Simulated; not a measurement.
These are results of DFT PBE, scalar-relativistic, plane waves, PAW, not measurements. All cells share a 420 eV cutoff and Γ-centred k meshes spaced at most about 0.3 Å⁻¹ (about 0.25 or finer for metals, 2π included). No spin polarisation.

All energies are static (0 K, no zero-point motion).

Compare these two cells of Al₂Te₂O, each relaxed at this level.

A.

```cif
data_structure
_symmetry_space_group_name_H-M 'P-3m1'
_symmetry_Int_Tables_number 164
_cell_length_a 3.5751
_cell_length_b 3.5751
_cell_length_c 10.1072
_cell_angle_alpha 90.000
_cell_angle_beta 90.000
_cell_angle_gamma 120.000
_cell_volume 111.88
loop_
_atom_site_label
_atom_site_type_symbol
_atom_site_symmetry_multiplicity
_atom_site_Wyckoff_symbol
_atom_site_fract_x
_atom_site_fract_y
_atom_site_fract_z
_atom_site_occupancy
Al1 Al 2 d 0.33333 0.66667 0.11604 1
Te1 Te 2 d 0.33333 0.66667 0.71222 1
O1 O 1 a 0.00000 0.00000 0.00000 1
```

B.

```cif
data_structure
_symmetry_space_group_name_H-M 'P6/mmm'
_symmetry_Int_Tables_number 191
_cell_length_a 5.5717
_cell_length_b 5.5717
_cell_length_c 6.1286
_cell_angle_alpha 90.000
_cell_angle_beta 90.000
_cell_angle_gamma 120.000
_cell_volume 164.77
loop_
_atom_site_label
_atom_site_type_symbol
_atom_site_symmetry_multiplicity
_atom_site_Wyckoff_symbol
_atom_site_fract_x
_atom_site_fract_y
_atom_site_fract_z
_atom_site_occupancy
Al1 Al 2 e 0.00000 0.00000 0.72489 1
Te1 Te 2 c 0.33333 0.66667 0.00000 1
O1 O 1 a 0.00000 0.00000 0.00000 1
```

Question: Which would you expect to be lower, and how large is the difference?

Answer: A is lower, by 0.43 eV/atom. A has space group P-3m1 (No. 164), 22.4 Å³/atom and no gap on its mesh; B has space group P6/mmm (No. 191), 33.0 Å³/atom and no gap. Counting O or Te atoms around Al (for each partner element, those within 1.25 times its shortest distance or 1.15 times the sum of covalent radii, where it is the nearest in units of that sum or under 1.3; a plus sign parts groups by distance over the sum of covalent radii), A has Al 3+3 and B has Al 1. Both come from invented guesses.

Weakly bound directions are ill-defined at this level, which has no dispersion term (P-3m1, P6/mmm), and this can change margins and order among such cells. These runs have no spin–orbit coupling, which can matter for Te. Cells relaxed within their symmetry can be saddle points.
